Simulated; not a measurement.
Level of theory: DFT PBE, scalar-relativistic, plane waves, PAW. Settings: cutoff 420 eV, Γ-centred meshes spaced at most about 0.3 Å⁻¹, and about 0.25 Å⁻¹ or finer for metals (2π included), Gaussian smearing. Spin is collinear in cells that carry moments; the others ran without spin or lost their moments.

Temperature and zero-point effects are left out.

Question: Order these relaxed structures of RuBrCl4 by energy, lowest first, with the energy over the lowest of them.
A. (no moments) Space group P-43m (No. 215), cubic, a = 5.997 Å. Ru is surrounded by 4 Cl at 2.18 Å; Br is surrounded by 4 Cl at 3.01 Å; Cl is surrounded by 1 Ru at 2.18 Å and 1 Br at 3.01 Å.
B. (parallel moments up to 0.8 μB) Space group P4/mmm (No. 123), tetragonal, a = 4.119 Å, c = 10.118 Å. Around Ru lie 8 Cl at 2.50 Å; Cl has 2 Ru at 2.50 Å, 5 Cl at 2.83–2.91 Å, 8 Cl at 4.06–4.12 Å and 2 Br at 4.18 Å; Br is surrounded by 4 Br at 4.12 Å and 8 Cl at 4.18 Å (long contacts).

Answer: A (0 meV/atom), B (273 meV/atom). Counting Br or Cl atoms around Ru (for each partner element, those within 1.25 times its shortest distance or 1.15 times the sum of covalent radii, where it is the nearest in units of that sum or under 1.3): A has Ru 4; B has Ru 8. Both come from invented guesses.

Weakly bound directions are ill-defined at this level, which has no dispersion term (P-43m, P4/mmm), and this can change margins and order among such cells. In P-43m an odd number of electrons in the primitive cell allows no gap without spin; a larger cell or a magnetic state could open one. Another magnetic order may lie lower. Cells relaxed within their symmetry can be saddle points. Some structure types and database cells were kept out of the candidates from the start, so a known form may be missing.
